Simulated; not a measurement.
# Cr(100) / 1 layer Al(100) / Cr(100): resistance against film thickness

How does the resistance across the layers grow with the film in Cr(100) / 1 layer Al(100) / Cr(100)?

Program: an electronic-structure code. Level of theory: plane-wave DFT, PBE, PAW files; ballistic transport by layer matching (Landauer), zero bias; PAW set soft_1. Results are calculated unless marked as measured.

## (1) The structure

The cell holds 14 atoms: 13 Cr and 1 Al. Cell: a = 2.884 Å, b = 2.884 Å, c = 20.739 Å, α = 90.0°, β = 90.0°, γ = 90.0°. It derives from Cr and Al. Regions: lead, 13 atoms (13 Cr); films, 1 atom (1 Al). The structure is stacked along c, and the current runs across the ab planes.

## (2) With 1 layer

The film is laid into the lead at the lead's in-plane lattice, and the cell closes on the lead's own image. The mesh across the current, 26×26, is finer than the density's, because channels open and close sharply across the zone. Energies from -1 to 1 eV in steps of 0.036 eV cover the slope of the Fermi function at 300 K, so the program can form a conductance.

Contents of input.yaml:

```yaml
crystal:
  lattice:
    - [2.8839, 0.0, 0.0]
    - [0.0, 2.8839, 0.0]
    - [0.0, 0.0, 20.7391953523]
  atoms:
    - { symbol: Cr, position: [0.0, 0.0, 0.0347638849] }
    - { symbol: Cr, position: [0.5, 0.5, 0.1042916547] }
    - { symbol: Cr, position: [0.0, 0.0, 0.1738194245] }
    - { symbol: Cr, position: [0.5, 0.5, 0.2433471943] }
    - { symbol: Cr, position: [0.0, 0.0, 0.312874964] }
    - { symbol: Cr, position: [0.5, 0.5, 0.3824027338] }
    - { symbol: Al, position: [0.0, 0.0, 0.4652361151] }
    - { symbol: Cr, position: [0.5, 0.5, 0.5480694964] }
    - { symbol: Cr, position: [0.0, 0.0, 0.6175972662] }
    - { symbol: Cr, position: [0.5, 0.5, 0.687125036] }
    - { symbol: Cr, position: [0.0, 0.0, 0.7566528057] }
    - { symbol: Cr, position: [0.5, 0.5, 0.8261805755] }
    - { symbol: Cr, position: [0.0, 0.0, 0.8957083453] }
    - { symbol: Cr, position: [0.5, 0.5, 0.9652361151] }
kpoints:
  mp_grid: { grid: [13, 13, 2] }
hamiltonian:
  xc: pbe
  pseudopotentials: { kind: paw, paw: { folder: soft_1 } }
scf:
  occupations: { method: fermi_dirac, width: 0.1 }
output:
  transmission: { leads: [[0, 1]], kmesh: [26, 26], e_range: [-1.0, 1.0], de: 0.036 }
  write_potential: true
  write_density: true
  volumetric_format: npy
  elf: true
```

Started as:

```bash
dft run input.yaml --threads 4 --pin off --max-ram 8192MiB --backend cpu --events-out ev --progress --plain --runs-dir out
```

Numbers of over 12 decimals in the logs are rounded to 6 here.

What it wrote:

```text
Engine: dft, aarch64-unknown-linux-gnu
Pseudopotentials: kind: paw
Pseudopotential: Cr, paw, valence charge 14, recommended cutoff 420 eV (normal), soft_1/Cr.paw
Pseudopotential: Al, paw, valence charge 3, recommended cutoff 420 eV (normal), soft_1/Al.paw
Functional definition: PBE
  parameter kappa = 0.804
  parameter beta = 0.066725
  exchange = pbe_x(kappa = kappa, mu = beta*pi^2/3)
  correlation = pbe_c(beta = beta)
Crystal: 14 atoms, lattice volume = 172.485 Å³
Basis set: ecut = 420 eV, 3345 PW (Γ)
Bands: 111, of which v1, the nominal top of the filled ones, is band 93 counted from 1 (92 counted from 0)
Symmetry: 16 space group operations
Space group: P4/mmm (ITA 123), of the structure as read, at distance tolerance 5.6e-5 Å
k-points: 56 of 338
Non-local potential: Cr, projectors of the file, l = 0: 3, l = 1: 2, l = 2: 3, l = 3: 1
Non-local potential: Al, projectors of the file, l = 0: 2, l = 1: 2, l = 2: 1
PAW form: soft (Blöchl's): semilocal exchange-correlation on the pseudo side does not see the compensation charge
PAW one-centre angular grid: Cr, 590 points (default); XC on 64 Gauss nodes
PAW one-centre angular grid: Al, 110 points (default); XC on 64 Gauss nodes
Initial density: superposition of atomic densities (chi_scale 0.1, normalization cell, long waves kept (reshape's long-wave potential 0.22 eV rms))
Initial wavefunctions: pseudopotential atomic-orbital guess
Functional: x = pbe(κ = 0.804, μ = 0.219515), c = pbe(β = 0.066725)
SCF iter   1: F=—  HF=-44471.288505 eV  |F-HF|=—  |Δ(HF+E_count)|=         —  Δρ=2.44e-1  dr2=1.31e2  ethr=3.10e-3  ⟨swp⟩=4.9  Hψ=20685  notcnv=0
preconditioner: auto → Kerker (q_TF=auto, 2.760 Å⁻¹)  [metal: Δε(μ)=0.023 eV  Ē_g=4.374 eV  σ=0.100 eV  W_gap=0.06  n_scr=62 (ndim 8)  ℏωp=25.4 eV  f_vac=0.000  D(μ)=6.82/eV (n_scr^D=60)]
SCF iter   2: F=—  HF=-44449.680243 eV  |F-HF|=—  |Δ(HF+E_count)|=    2.16e1  Δρ=6.34e-2  dr2=1.72e1  ethr=3.10e-3  ⟨swp⟩=3.7  Hψ=16590  notcnv=0
SCF iter   3: F=—  HF=-44448.038865 eV  |F-HF|=—  |Δ(HF+E_count)|=    1.64e0  Δρ=2.72e-2  dr2=2.32e0  ethr=3.10e-3  ⟨swp⟩=2.1  Hψ=7973  notcnv=0
SCF iter   4: F=—  HF=-44447.915113 eV  |F-HF|=—  |Δ(HF+E_count)|=   1.24e-1  Δρ=7.89e-3  dr2=1.10e-1  ethr=1.26e-3  ⟨swp⟩=4.1  Hψ=10759  notcnv=0
SCF iter   5: F=—  HF=-44447.927772 eV  |F-HF|=—  |Δ(HF+E_count)|=   1.27e-2  Δρ=9.65e-4  dr2=1.01e-2  ethr=5.97e-5  ⟨swp⟩=2.3  Hψ=10284  notcnv=0
SCF iter   6: F=—  HF=-44447.927208 eV  |F-HF|=—  |Δ(HF+E_count)|=   5.64e-4  Δρ=4.32e-4  dr2=1.22e-3  ethr=5.45e-6  ⟨swp⟩=1.8  Hψ=7830  notcnv=0
SCF iter   7: F=—  HF=-44447.927096 eV  |F-HF|=—  |Δ(HF+E_count)|=   1.13e-4  Δρ=1.73e-4  dr2=1.25e-4  ethr=6.59e-7  ⟨swp⟩=2.0  Hψ=8630  notcnv=0
SCF iter   8: F=—  HF=-44447.927104 eV  |F-HF|=—  |Δ(HF+E_count)|=   8.10e-6  Δρ=4.37e-5  dr2=1.69e-5  ethr=6.77e-8  ⟨swp⟩=2.0  Hψ=8220  notcnv=0
SCF iter   9: F=—  HF=-44447.927060 eV  |F-HF|=—  |Δ(HF+E_count)|=   4.41e-5  Δρ=1.63e-5  dr2=8.03e-7  ethr=9.14e-9  ⟨swp⟩=2.0  Hψ=6900  notcnv=0
SCF iter  10: F=—  HF=-44447.927060 eV  |F-HF|=—  |Δ(HF+E_count)|=   6.42e-8  Δρ=8.60e-6  dr2=1.80e-7  ethr=5.41e-11  ⟨swp⟩=7.1  Hψ=18291  notcnv=0
SCF iter  11: F=-44447.927060 eV  HF=-44447.927060 eV  |F-HF|=7.31e-9  |Δ(HF+E_count)|=   1.53e-8  Δρ=1.45e-6  dr2=8.40e-9  ethr=5.41e-11  ⟨swp⟩=2.0  Hψ=11179  notcnv=0
SCF 1 converged in 11 iterations: F = -44447.927060 eV  dr2 = 8.40e-9
  greatest PAW one-centre occupation: 1.000 electrons in one spin orbital (limit 2), on the Cr atom at site 11 (counted from 0), in its partial waves of l = 0
transmission: 278 of 2730 steps passed
transmission: 546 of 2730 steps passed
[...]
transmission: 2730 of 2730 steps passed
SCF converged after 11 iterations
Free energy (F): -44447.927060 eV
Harris-Foulkes:  -44447.927060 eV  (|F-HF|=7.31e-9)
Internal energy: -44447.513169 eV  (E = F + TS)
E sigma→0 (E₀):  -44447.720114 eV
Entropy (-TS):   -0.413891 eV (-29.564 meV/atom)
Fermi energy:    17.446838 eV
--- Per-component energies (eV) ---
  E_band       = -2174.813149
  E_kinetic    = 3951.565469
  E_local      = -23314.830758  (includes V_loc(G=0)·N_el)
  E_nonlocal   = 554.312921
  E_hartree    = 11044.523949
  E_xc         = -1546.069121
  E_vxc        = -1949.149228  (∫ρ·V_xc dr)
  E_paw        = -16307.838477  (= ΣΔE_a)
  E_vpaw       = -3505.771403  (= ΣTr[D̂ρ^β])
  E_aug_tail   = 0.011315  (compensation charges beyond the density's cutoff)
  E_ewald      = -18829.188466
  E_smearing   = -0.413891  (= −TS)
  E_closure    = -0.000000  (closes the sum)
  Σ components = -44447.927060   (vs F -44447.927060, Δ=0.00e0)
--- Band table (eV; the first three rows and the last of 56) ---
  k-point 0: bands = [... 89 lower, 16.9983, 17.2612, 17.2930, 17.2930, 17.5324, 17.5324, 17.5708, 17.5752, ... 14 higher]
  k-point 1: bands = [... 89 lower, 17.0488, 17.2181, 17.2181, 17.2594, 17.5226, 17.5739, 17.6285, 17.6285, ... 14 higher]
  k-point 2: bands = [... 89 lower, 17.1567, 17.2870, 17.3318, 17.3385, 17.4688, 17.5793, 17.6868, 17.7776, ... 14 higher]
  k-point 55: bands = [... 89 lower, 17.6111, 17.6813, 17.7148, 18.4699, 18.5363, 18.5625, 18.6239, 18.6581, ... 14 higher]
--- Transmission ---
  basis      : 69 plane waves across, 26 finite elements along
  points     : 105, standing for a mesh of 26 x 26
  filling    : by the input's occupations and mesh, since the crystals that have channels conduct as metals do. If one of these is a semiconductor, that mesh has misplaced its level
  energies   : 56 from -1.000000 to 0.980000 eV about the Fermi level, 0.036000 eV apart; the leads are filled to 0.000000 eV, and channels, transmission and decay are at 0.008000 eV
  crystal 0  : Cr1, at the sites [0, 1], period 1.4420 Å, over 18.75 Å; its Hamiltonian steps by up to 5.9 meV
    offset         : up to 0.0000 Å between an atom of the period and one for which it stands
    filled         : 20.6 meV under the level at which it is neutral
    channels       : 1.322485e0 a spin
    conductance    : 1.2363e15 S/m² at 300 K; may be off by some 0.0 % by where its bands' edges are placed, 6.1 % from the k-mesh, 0.8 % from the distance to neutral
    slowest decay  : 0.0605 /Å at (0.4231, 0.3846)
  junction   : crystal 0 to crystal 0, -0.70 to 18.60 Å
    transmission   : 1.160274e-1 a spin
    conductance    : 1.0975e14 S/m² at 300 K (1.1152e14 on every other point, 1.0926e14 on every other energy)
    error estimate : 0.4 % from the energy spacing and 0.0 % from band edges of the leads and from resonances (wavevectors taken as independent; lower de), 10.7 % from the k-mesh, 403.3 % from the steps of its leads' Hamiltonians or their offsets (lay more layers), 0.5 % from the distance to neutral
    resistance     : 8.3029e-3 Ω µm² beyond half of each lead's own
```

It took 3.2 min on 4 threads of Arm Neoverse V1, shared host; peak memory 1.2 GiB.

The column dr2 measures how far the density is from self-consistency, as an energy; F and HF (Harris–Foulkes) agree once it is small.

This run has no spin polarisation, although Cr can carry a moment.

Numbers from this step:

```
free energy                                                                : -44447.9271 eV
energy at zero smearing                                                    : -44447.7201 eV
Fermi energy                                                               : 17.45 eV
cell area                                                                  : 8.317 Å²
step of the lead's potential                                               : 5.9 meV
ballistic conductance of the lead                                          : 1.24e15 S/m²
estimated errors of the lead's conductance                                 : 0, 6.1, 0.8 % (band edges, k-mesh, distance from neutral)
lead conductance per cell                                                  : 1.327 G₀
conductance of the junction                                                : 1.10e14 S/m²
junction conductance per cell                                              : 0.1178 G₀
estimated errors of the junction's conductance                             : 0.4, 0, 10.7, 403.3, 0.5 % (energy step, band edges, k-mesh, leads' steps, distance from neutral)
area resistance that the stack adds (contact term taken off, spin by spin) : 8.303 fΩ m²
```

Per spin. Table of transmission, zone mean by energy, zero at the Fermi level:

```
energy (eV)  transmission, zone mean
     -1.000                    0.594
     -0.964                    0.585
     -0.892                    0.535
     -0.856                    0.521
     -0.784                    0.484
     -0.748                    0.460
     -0.676                    0.435
     -0.640                    0.406
     -0.568                    0.364
     -0.532                    0.334
     -0.460                    0.306
     -0.424                    0.283
     -0.352                    0.265
     -0.316                    0.244
     -0.244                    0.160
     -0.208                    0.148
     -0.136                    0.123
     -0.100                    0.117
     -0.028                    0.116
      0.008                    0.116
      0.044                    0.124
      0.080                    0.115
      0.116                    0.110
      0.188                    0.126
      0.224                    0.121
      0.296                    0.123
      0.332                    0.122
      0.404                    0.117
      0.440                    0.109
      0.512                    0.118
      0.548                    0.129
      0.620                    0.136
      0.656                    0.141
      0.728                    0.156
      0.764                    0.155
      0.836                    0.159
      0.872                    0.181
      0.908                    0.190
      0.944                    0.170
      0.980                    0.176
```

Per spin. Open channels, zone mean, lead against energy, zero at the Fermi level:

```
energy (eV)  open channels, zone mean, lead
     -1.000                            2.23
     -0.928                            2.04
     -0.856                            1.63
     -0.784                             1.5
     -0.712                            1.39
     -0.676                            1.39
     -0.604                            1.31
     -0.532                            1.26
     -0.460                            1.29
     -0.388                            1.18
     -0.316                            1.22
     -0.244                            1.26
     -0.172                            1.26
     -0.100                            1.26
     -0.028                            1.32
      0.008                            1.32
      0.080                            1.38
      0.152                            1.47
      0.224                            1.57
      0.296                            1.76
      0.368                            1.97
      0.440                            2.10
      0.512                            2.28
      0.584                            2.41
      0.656                            2.55
      0.692                            2.57
      0.764                            2.69
      0.836                            2.80
      0.908                            2.70
      0.980                            2.55
```

Transmission over k1 and k2. At 0.0080 eV from the Fermi level.

Ten even steps from '0' (0.00) to '9' (1.95):
```
99500000001122211000000059
65000000000111110000000005
00000000000200020000000000
00000000000000000000000000
00000000000000000000000000
00000000000000000000000000
00000000000000000000000000
00000000100000000010000000
00000000000000000000000000
11000000000000000000000001
11120000000001000000000211
22100000000011100000000012
22100000000111110000000012
22100000000011100000000012
11120000000001000000000211
11000000000000000000000001
00000000000000000000000000
00000000100000000010000000
00000000000000000000000000
00000000000000000000000000
00000000000000000000000000
00000000000000000000000000
00000000000200020000000000
65000000000111110000000005
99500000001122211000000059
99600000001122211000000069
```
Columns: k1 (b1) from -0.5 to 0.462; rows upwards: k2 (b2) from -0.5 to 0.462.

Open channels over k1 and k2. At 0.0080 eV from the Fermi level.

Ten even steps from '_' (0.00) to '@' (4.00):
```
++++++::____________##@@@@@@@@@@##____________::++++
++++::______________::##@@@@@@##::______________::++
__::________________::::++@@++::::________________::
______________________++++##++++____________________
____________________::::######::::__________________
__________________::::++++++++++::::________________
________________::::++++++++++++++::::______________
______________::::++++++++++++++++++::::____________
____________::::++++++++++++++++++++++::::__________
@@##::::__::::++++++++@@@@@@@@@@++++++++::::__::::##
@@@@##::++::++++++++@@@@@@@@@@@@@@++++++++::++::##@@
@@@@@@++++##++++++++@@@@@@@@@@@@@@++++++++##++++@@@@
@@@@@@@@####++++++++@@@@@@@@@@@@@@++++++++####@@@@@@
@@@@@@++++##++++++++@@@@@@@@@@@@@@++++++++##++++@@@@
@@@@##::++::++++++++@@@@@@@@@@@@@@++++++++::++::##@@
@@##::::__::::++++++++@@@@@@@@@@++++++++::::__::::##
____________::::++++++++++++++++++++++::::__________
______________::::++++++++++++++++++::::____________
________________::::++++++++++++++::::______________
__________________::::++++++++++::::________________
____________________::::######::::__________________
______________________++++##++++____________________
__::________________::::++@@++::::________________::
++++::______________::##@@@@@@##::______________::++
++++++::____________##@@@@@@@@@@##____________::++++
++++++______________@@@@@@@@@@@@@@______________++++
```
Columns: k1 (b1) from -0.5 to 0.462; rows upwards: k2 (b2) from -0.5 to 0.462.

ELF in the ca plane at fractional y = 0.000, with atoms of Cr and Al within 0.2 Å of it. It is the smooth field of the valence electrons, not physical close to the nuclei.

Values, 5 rows by 16 columns, each cell a mean:
```
0.55 0.31 0.39 0.47 0.31 0.46 0.39 0.44 0.30 0.24 0.49 0.33 0.53 0.31 0.40 0.45
0.21 0.44 0.27 0.23 0.45 0.23 0.27 0.45 0.56 0.56 0.47 0.30 0.21 0.44 0.26 0.24
0.37 0.45 0.42 0.39 0.44 0.38 0.41 0.43 0.58 0.60 0.44 0.43 0.36 0.44 0.41 0.40
0.24 0.41 0.26 0.24 0.42 0.24 0.26 0.46 0.50 0.47 0.48 0.27 0.24 0.42 0.25 0.24
0.66 0.26 0.45 0.56 0.27 0.55 0.45 0.42 0.27 0.24 0.48 0.36 0.63 0.27 0.47 0.54
```
Columns run along c (16.0 Å, from fractional 0.04 to 0.81 of the cell), rows up along a (2.9 Å). Atoms in or near the plane, at fractional coordinates: Cr at (0.17, 0.00), Cr at (0.31, 0.00), Al at (0.47, 0.00), Cr at (0.62, 0.00), Cr at (0.76, 0.00).

Valence density in the ca plane at fractional y = 0.000, with atoms of Cr and Al within 0.2 Å of it. It is the smooth field of the valence electrons, not physical close to the nuclei.

Ten steps, logarithmic in the rise over the least value, from '0' (0 e/Å³) to '9' (20 e/Å³), each cell a mean:
```
98411148974112589731111000011114798411148973
65211125642111356421111100111112565211125642
22111112221111122211111111111111222111112221
11111111111111111111111111111111111111111111
11111111111111111111111111111111111111111111
43211123432111234311111111111112343211123432
87411136863111477621111000111113686311147763
98521158984112599831111000011114898511258984
```
Columns run along c (16.0 Å, from fractional 0.04 to 0.81 of the cell), rows up along a (2.9 Å). Atoms in or near the plane, at fractional coordinates: Cr at (0.17, 0.00), Cr at (0.31, 0.00), Al at (0.47, 0.00), Cr at (0.62, 0.00), Cr at (0.76, 0.00).

Electrostatic potential energy in the ca plane at fractional y = 0.000, with atoms of Cr and Al within 0.2 Å of it. With pseudopotentials it is smooth inside the atoms' cores, unlike the true potential.

Ten even steps from '0' (-15 eV) to '9' (19 eV), each cell a mean:
```
10289820103897101039996599579982010289820103
01699961026999510279998555589996201699951026
67899997679999876899999877899999767999987679
99999999999999999999999999999999999999999999
88999999899999988999999988999999989999998899
34799974358999743589998655799998434799974358
00389840004898300059997577579994000489830004
20179810202897012028996699669981020189710202
```
Columns run along c (16.0 Å, from fractional 0.04 to 0.81 of the cell; values clipped at the 3rd and 97th percentile), rows up along a (2.9 Å). Atoms in or near the plane, at fractional coordinates: Cr at (0.17, 0.00), Cr at (0.31, 0.00), Al at (0.47, 0.00), Cr at (0.62, 0.00), Cr at (0.76, 0.00).

The lead's potential steps by 5.9 meV from period to period, small in itself. The program estimates the junction's conductance to 11 % from the k-mesh, 0.5 % from the leads' distance from neutral and 403 % from their steps; more lead layers would test the latter.

By hand: 1/G − 1/G_lead = 1/0.1098 − 1/1.236 = 8.30 fΩ m² with G in 10¹⁵ S/m².

(Part 1 of 3 ends here.)

[Logs are printed without paths, hosts, clocks, repeated set-up lines and the standing remarks that a program may print on its own settings, such as how far it seeks lower states.]

[Hosts, paths, dates, database ids (printed as entryN), source tags and the programs' standing remarks are cut or masked in the printed files.]
